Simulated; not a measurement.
Structure search for Mg₆ZrN

Level of theory: DFT PBE, scalar-relativistic, plane waves, PAW. All cells share a 420 eV cutoff and Γ-centred k meshes spaced at most about 0.3 Å⁻¹ (about 0.25 or finer for metals, 2π included). No spin polarisation.

Energies over the elements count from the elements' standard structures at the same level (N₂ as a molecule), with no fitted energy shifts.

All energies are static (0 K, no zero-point motion). Only the structures computed here compete, so a lower one can exist. A magnetic state wasn't ruled out in cells without spin, among them I4/mmm, P3m1.

Invented guesses were relaxed alike, and ends that match in structure were merged. ΔE counts from the first row. Coordination counts Mg or Zr atoms around N (for each partner element, those within 1.25 times its shortest distance or 1.15 times the sum of covalent radii, where it is the nearest in units of that sum or under 1.3; a plus sign parts groups by distance over the sum of covalent radii). The ends were matched against large subsets of the Crystallography Open Database and the Materials Project, so a missing match doesn't prove that a structure is unreported.

```json
{"#": "1", "reached from": "a cell proposed by chemical analogy", "type and space group": "P4/nmm (No. 129)", "atoms": "16", "Å³/atom": "20.3", "coordination": "N 5+1", "ΔE (meV/atom)": "0", "gap on mesh (eV)": "0.00", "in databases": "no match"}
{"#": "2", "reached from": "a cell proposed by chemical analogy", "type and space group": "I4/mmm (No. 139)", "atoms": "8", "Å³/atom": "20.1", "coordination": "N 4+2", "ΔE (meV/atom)": "58", "gap on mesh (eV)": "0.00", "in databases": "no match"}
{"#": "3", "reached from": "a cell proposed by chemical analogy", "type and space group": "P3m1 (No. 156)", "atoms": "8", "Å³/atom": "20.2", "coordination": "N 3+3", "ΔE (meV/atom)": "108", "gap on mesh (eV)": "0.00", "in databases": "no match"}
```

The lowest: Space group P4/nmm (No. 129), tetragonal, a = 3.234 Å, c = 30.979 Å. Mg on its first site is surrounded by 12 Mg at 3.19–3.23 Å; around Mg on its second site lie 12 Mg at 3.19–3.23 Å; Mg on its third site is surrounded by 12 Mg at 3.12–3.23 Å; around Zr lie 5 N at 2.24–2.29 Å, 8 Zr at 3.17–3.23 Å and 4 Mg at 3.24 Å; around N lie 5 Zr at 2.24–2.29 Å and 1 Mg at 2.26 Å; 3 more sites not described. Its energy over the elements is −0.37 eV/atom. It lies below the elements, which doesn't yet make it stable against other compounds or structures. An observed structure of this formula, if there is one, may be missing.

```cif
data_structure
_symmetry_space_group_name_H-M 'P4/nmm:1'
_symmetry_Int_Tables_number 129
_cell_length_a 3.2341
_cell_length_b 3.2341
_cell_length_c 30.9792
_cell_angle_alpha 90.000
_cell_angle_beta 90.000
_cell_angle_gamma 90.000
_cell_volume 324.02
loop_
_atom_site_label
_atom_site_type_symbol
_atom_site_symmetry_multiplicity
_atom_site_Wyckoff_symbol
_atom_site_fract_x
_atom_site_fract_y
_atom_site_fract_z
_atom_site_occupancy
Mg1 Mg 2 c 0.50000 0.00000 0.60760 1
Mg2 Mg 2 c 0.00000 0.50000 0.53579 1
Mg3 Mg 2 c 0.00000 0.50000 0.82169 1
Mg4 Mg 2 c 0.50000 0.00000 0.75091 1
Mg5 Mg 2 c 0.00000 0.50000 0.67936 1
Mg6 Mg 2 c 0.00000 0.50000 0.10964 1
Zr1 Zr 2 c 0.00000 0.50000 0.96451 1
N1 N 2 c 0.00000 0.50000 0.03676 1
```

The second: Space group I4/mmm (No. 139), tetragonal, a = 3.185 Å, c = 31.751 Å. Mg on its first site is surrounded by 12 Mg at 3.16–3.19 Å; around Mg on its second site lie 12 Mg at 3.19–3.21 Å; around Zr lie 4 N at 2.25 Å, 4 Zr at 3.19 Å and 8 Mg at 3.23 Å; N is surrounded by 4 Zr at 2.25 Å and 2 Mg at 2.31 Å; 1 more site not described. Counting Mg or Zr atoms around N, the first has N 5+1 and the second has N 4+2. Cells relaxed within their symmetry can be saddle points. Some candidate types were left out of the draw beforehand, so a known form may be missing.
